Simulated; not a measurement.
This is a single-point calculation with a PAW code on SnS built on the zincblende prototype; the level of theory is r2SCAN. The cell was relaxed with r2SCAN and then strained (biaxial +3.95 % in x and y, z held), with the atoms relaxed again with r2SCAN; k points keep the names of the unstrained zone.

Input file:
```yaml
crystal:
  lattice:
    - [0.0, 3.368110519, 3.2401255594]
    - [3.368110519, 0.0, 3.2401255594]
    - [3.368110519, 3.368110519, 0.0]
  atoms:
    - { symbol: Sn, position: [0.0, 0.0, 0.0] }
    - { symbol: S, position: [0.25, 0.25, 0.25] }
kpoints:
  mp_grid: { grid: [8, 8, 8] }
  band_path:
    path:
      - [0.0, 0.0, 0.0]
      - [-0.5, -0.5, 0.0]
      - [-0.375, -0.375, 0.25]
      - [-0.375, 0.0, 0.375]
      - [0.0, 0.0, 0.5]
      - [-0.5, -0.25, 0.25]
    npoints: 1
hamiltonian:
  xc: r2scan
scf:
  occupations: { method: fixed }
  n_extra_bands: 4
output:
  forces: true
  stress: true
  eigenvalues: true
```

Abridged output:
```
scf.n_extra_bands = 4 over 10 filled bands (N_el = 20.0): the run solves 14 bands
Functional definition: r2SCAN
Crystal: 2 atoms, lattice volume = 73.513 Å³
Basis set: ecut = 500 eV, 1883 PW (Γ)
Symmetry: 8 space group operations
Space group: I-4m2 (ITA 119)
k-points: 59 of 512 (time reversal used)
SCF converged after 6 iterations
Free energy (F): -6944.593340 eV
Fermi energy:    4.184016 eV
--- Stress (GPa, compression-positive) ---
       -2.652230       0.000000       0.000000
        0.000000      -2.652230       0.000000
        0.000000       0.000000      -2.498193
  P = ⅓ Tr σ = -2.6009 GPa (-26.009 kbar)
```

bands.tsv, columns around the gap (it counts bands from 0):
```tsv
# k_distance	band_5	band_6	band_7	band_8	band_9	band_10	band_11	band_12	band_13
# fermi_ev = 4.184016
# [0, 0, 0] at k_distance = 0.000000
# [-0.5, -0.5, 0] at k_distance = 0.969590
# [-0.375, -0.375, 0.25] at k_distance = 1.299365
# [-0.375, 0, 0.375] at k_distance = 1.874375
# [0, 0, 0.5] at k_distance = 2.449385
# [-0.5, -0.25, 0.25] at k_distance = 3.122089
# levels_relative_to = fermi_ev
0.000	-13.348	-5.186	-2.459	-2.459	-2.334	1.865	1.983	1.983	5.486
0.970	-12.661	-7.329	-3.598	-3.598	-0.719	0.275	4.525	4.525	5.872
1.299	-12.682	-7.308	-3.932	-3.408	-0.550	1.320	3.650	3.903	5.622
1.874	-12.698	-7.379	-3.925	-3.278	-0.427	1.458	3.564	3.917	5.603
2.449	-12.856	-7.135	-2.945	-2.800	-2.046	2.600	2.662	3.215	6.998
3.122	-12.672	-7.357	-3.783	-3.715	-0.116	1.974	2.249	4.310	5.622
```
In order the rows are Γ, X, U, K, L, W.

With r2SCAN the valence top lies at k = (1/4, -1/4, -1/2) and the conduction bottom at X, 0.28 eV higher; the smallest vertical gap, at k = (0, -1/2, -1/2), is 0.90 eV. The mean pressure is -2.60 GPa (compression positive), so r2SCAN would shrink the cell's volume.

(Calculated; spin-unpolarised; the phase may be known or hypothetical.)

No spin-orbit coupling is included; it can move band edges with weight on the heavy atoms by tenths of an eV.

Time and hardware: the r2SCAN single point behind this (2 atoms in its input) took 6 s on 4 threads (processor not recorded). The program was a development build.
